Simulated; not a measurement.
HfN: forces and stress of a distorted cell

This is model HfN in the rock-salt structure (cell doubled), strained and with atoms displaced.

All-electron LAPW; functional PBE; scalar-relativistic, point nuclei. Sampling: 2×3×3 (shift 0.5, 0.0, 0.0 mesh steps) mesh with 0.15 eV Fermi–Dirac smearing (a coarse mesh, not converged over the zone). In metals such a mesh can move stress, forces and moments by their own size. No spin polarisation. Holes or spare electrons on the non-metal atoms can carry spin, which this run forbids.

Extended XYZ with forces in eV/Å (pressure in GPa):

```xyz
4
Lattice="-4.4119 -0.1354 4.5059 0.0836 2.2013 2.2688 -2.2163 2.1958 -0.0781" Properties=species:S:1:pos:R:3:forces:R:3 pbc="T T T" pressure=7.38
Hf   -2.1845    2.1444    3.0451    0.6527    1.2321   -1.3068
N    -4.3342    4.3587    5.1750    0.1372   -0.7883    1.0171
Hf   -4.2915    2.0886    5.2824   -1.0818    0.5636   -0.3710
N    -6.5695    4.3155    7.4440    0.2919   -1.0074    0.6607
```

Stress xx yy zz yz xz xy in GPa, positive in compression: 7.14 15.73 -0.72 -1.17 -5.01 1.95.

The same functional by all-electron full-potential LAPW, scalar-relativistic valence, Dirac core shells, point nucleus gives 7.45 GPa and force components within 0.001 eV/Å of those above.
